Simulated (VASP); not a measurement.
# WS₂: transport in the constant relaxation-time approximation

WS₂, R3m (no. 160), 3 atoms in the cell. PBE, Boltzmann transport, constant relaxation time; PAW potentials W_sv, S (PBE set).

Dense mesh (KPOINTS_ELPH): 31 × 31 × 31.

## Input

INCAR:
```
PREC = Accurate ; ENCUT = 420
EDIFF = 1E-8 ; LREAL = F
LASPH = T ; LWAVE = F
LCHARG = F ; ALGO = Normal
NELM = 100 ; ISMEAR = 0
SIGMA = 0.01 ; EFERMI = MIDGAP
GGA = PE ; ELPH_MODE = TRANSPORT
ELPH_SCATTERING_APPROX = CRTA ; TRANSPORT_RELAXATION_TIME = 1E-14
ELPH_ISMEAR = -24 ; ELPH_SELFEN_TEMPS = 200 300 400 600 800
ELPH_SELFEN_CARRIER_DEN = -1e19 -1e18 -1e16 1e16 1e18 1e19 ; TRANSPORT_NEDOS = 1001
ELPH_FERMI_NEDOS = 1001 ; KPAR = 4
ELPH_NBANDS = 21
```

KPOINTS:
```
Automatic mesh
0
Gamma
  7 7 7
  0 0 0
```

KPOINTS_ELPH:
```
Automatic mesh
0
Gamma
  31 31 31
  0 0 0
```

POSCAR:
```
WS2
1.0
    1.5790000000      0.9116360751      6.1633333333
   -1.5790000000      0.9116360751      6.1633333333
    0.0000000000     -1.8232721501      6.1633333333
W S
1 2
Direct
    0.0000000000      0.0000000000      0.0000000000
    0.5810000000      0.5810000000      0.5810000000
    0.7503000000      0.7503000000      0.7503000000
```

Commands:
```
cat potpaw_PBE.64/W_sv/POTCAR potpaw_PBE.64/S/POTCAR > POTCAR
mpirun -np 4 vasp_std > vasp.out
```

## Result

- Electron mobility at 300 K (cm^2/(V s)): 35
- Hole mobility at 300 K (cm^2/(V s)): 36
- Electrons less holes for that mobility (10^18 cm^-3): 0.01
- Holes less electrons for that mobility (10^18 cm^-3): 0.01
- Seebeck coefficient under electron doping at 300 K (uV/K): -946
- Seebeck coefficient under hole doping at 300 K (uV/K): 819

Transport by carrier density, chemical potential or approximation:

| approximation | T (K) | electrons less holes (cm^-3) | conductivity (S/m) | mobility (cm^2/(V s)) | Seebeck (uV/K) |
|---|---|---|---|---|---|
| CRTA | 300 | -1.00e+19 | 5.44e+03 | 34 | 235.1 |
| CRTA | 300 | -1.00e+18 | 569 | 35.5 | 425.2 |
| CRTA | 300 | -1.00e+16 | 5.72 | 35.7 | 818.6 |
| CRTA | 300 | 1.00e+16 | 5.56 | 34.7 | -946.0 |
| CRTA | 300 | 1.00e+18 | 558 | 34.8 | -557.0 |
| CRTA | 300 | 1.00e+19 | 5.51e+03 | 34.4 | -360.9 |

Limits: Conductivity, mobility and heat conductivity scale with the typed relaxation time, here the same at all temperatures, so the change of scattering with temperature is missing; runs without spin-orbit coupling miss its shifts and splittings of the bands, which are large with heavy elements; mobilities and Seebeck coefficients hold at a net 1e+16 electrons or 1e+16 holes per cm3, the lowest densities typed.

VASP 6.6.1 took 1505 s on 4 cores (Intel Xeon Platinum 8488C (Sapphire Rapids)), a shared host.
